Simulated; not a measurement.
## ⁸⁷Sr nuclear quadrupole resonance in Sr2CaTeO6 under strain

Cell: a structure deposited in the COD, relaxed with r2SCAN at fixed cell and then changed (z compressed by 4 %).

```cif
data_structure
_symmetry_space_group_name_H-M 'P 1'
_symmetry_Int_Tables_number 1
_cell_length_a 5.7992
_cell_length_b 5.8376
_cell_length_c 9.7745
_cell_angle_alpha 90.000
_cell_angle_beta 126.189
_cell_angle_gamma 90.000
_cell_volume 267.06
loop_
_atom_site_label
_atom_site_type_symbol
_atom_site_fract_x
_atom_site_fract_y
_atom_site_fract_z
_atom_site_occupancy
Sr1 Sr 0.25774 0.46481 0.75001 1
Sr2 Sr 0.74226 0.96481 0.74999 1
Sr3 Sr 0.74226 0.53519 0.24999 1
Sr4 Sr 0.25774 0.03519 0.25001 1
Ca5 Ca 0.00000 0.50000 0.00000 1
Ca6 Ca 0.00000 0.00000 0.50000 1
Te7 Te 0.50000 0.00000 0.00000 1
Te8 Te 0.50000 0.50000 0.50000 1
O9 O 0.35450 0.26639 0.04281 1
O10 O 0.64550 0.76639 0.45719 1
O11 O 0.64550 0.73361 0.95719 1
O12 O 0.35450 0.23361 0.54281 1
O13 O 0.27353 0.80695 0.03808 1
O14 O 0.72647 0.30695 0.46192 1
O15 O 0.72647 0.19305 0.96192 1
O16 O 0.27353 0.69305 0.53808 1
O17 O 0.19596 0.02167 0.77221 1
O18 O 0.80404 0.52167 0.72779 1
O19 O 0.80404 0.97833 0.22779 1
O20 O 0.19596 0.47833 0.27221 1
```

Atom numbers follow the list; atoms alike are taken as one site, whose name carries the number of the first.

All values are calculated (DFT, r2SCAN, plane waves and PAW, scalar-relativistic, 500 eV cutoff, Γ-centred 5×4×3 k-points, Fermi–Dirac smearing 0.02 eV), not measured.

⁸⁷Sr: I = 9/2, Q = 305.0 mb (year-2017 value). Static lattice, zero field.

Task: At which frequencies do the ⁸⁷Sr NQR lines lie?

Result: For I = 9/2 and η = 0 the lines are |C_Q|/24 times 1, 2, 3 and 4; η shifts the lowest up most. At large η the states mix, and weaker lines appear at sums of the main ones; lines under 5 % of the strongest are left out.

```tsv
site	atoms	V_zz (10²¹ V/m²)	C_Q (MHz)	η	line frequencies (MHz)
Sr	1, 2, 3, 4	-5.19	-38.3	0.67	3.18, 4.35, 4.40, 6.13, 7.52
```

Without spin–orbit coupling (the program notes it for Sr) the gradients can shift by some per cent, and by up to a factor of two, as the program warns. At this changed cell the r2SCAN pressure is 7 GPa. The atoms aren't relaxed in the changed cell (largest force 1.1 eV/Å).

The run took 28 s of wall time (1.8 min of CPU time) and 1.9 GiB at its peak, on 4 threads of Arm Neoverse V2 (aarch64; 8 cores open to the job, memory cap 8.0 GiB, no GPU), a shared host with a load of 0.3 a core.
